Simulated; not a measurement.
# NaNO2: a single-point run

The task is a single-point run on NaNO2. The structure is shown as the input types it.

The COD entry's cell or inner coordinates are ideal or old and differ from later refinements, so a difference from it is no clean test against experiment.

Method: density functional or hybrid calculation with the settings of its input, plane waves (as first typed).

### Step 1. The system as given

The structure is orthorhombic, space group Imm2 (No. 44). Conventional cell: a = 3.486 Å, b = 5.389 Å, c = 5.514 Å, α = 90.00°, β = 90.00°, γ = 90.00°. Around Na (site symmetry mm2) lie 6 O at 2.44 to 2.51 Å and 1 N at 2.56 Å. N (site symmetry mm2) has 2 O at 1.26 Å as nearest neighbours. O (site symmetry m) is surrounded by 1 N at 1.26 Å.

The cell carries a charge of -0.05 e.

Structure file:

```cif
data_structure
_symmetry_space_group_name_H-M 'Imm2'
_symmetry_Int_Tables_number 44
_cell_length_a 3.4863
_cell_length_b 5.3893
_cell_length_c 5.5136
_cell_angle_alpha 90.000
_cell_angle_beta 90.000
_cell_angle_gamma 90.000
_cell_volume 103.59
loop_
_atom_site_label
_atom_site_type_symbol
_atom_site_symmetry_multiplicity
_atom_site_Wyckoff_symbol
_atom_site_fract_x
_atom_site_fract_y
_atom_site_fract_z
_atom_site_occupancy
Na1 Na 2 a 0.00000 0.00000 0.57630 1
N1 N 2 a 0.00000 0.00000 0.11231 1
O1 O 4 d 0.50000 0.69593 0.48870 1
```

### Step 2. Running it

input.yaml reads:

```yaml
crystal:
  lattice:
    - [-1.7431625297, 2.6946445202, 2.7567988359]
    - [1.7431625297, -2.6946445202, 2.7567988359]
    - [1.7431625297, 2.6946445202, -2.7567988359]
  atoms:
    - { symbol: Na, position: [0.5762957821, 0.5762957821, 0.0] }
    - { symbol: "N", position: [0.1123104086, 0.1123104086, 0.0] }
    - { symbol: O, position: [0.1846250623, -0.0113030954, 0.1959281577] }
    - { symbol: O, position: [0.792768747, -0.0113030954, 0.8040718423] }
kpoints:
  mp_grid: { grid: [6, 6, 6] }
hamiltonian:
  xc: pbe
scf:
  occupations: { method: fixed }
  n_extra_bands: 5
  max_iter: 73
output:
  forces: true
  stress: true
  eigenvalues: true
total_charge: -0.05
```

Run with:

```
$ dft run input.yaml --threads 4 --pin off --max-ram 3686MiB --backend cpu --events-out ev --progress --plain --runs-dir out
```

What happens when this is run?

The program refused the input before any cycle. Its message: «inconsistent input (total_charge, scf.occupations.method): -0.05 gives a fractional electron count (26.050) which fixed/explicit occupations and the σ = 0 step fill (a smearing width below the step floor) cannot realise ...»

The typed charge leaves an electron count that fixed occupations can't fill in whole bands.

Remedy: remove the charge, or use smearing if the charged cell is meant.

Time and hardware: the run behind this (4 atoms in its input) lasted 0.03 s of wall time on 4 threads (processor not recorded). The program was a development build.
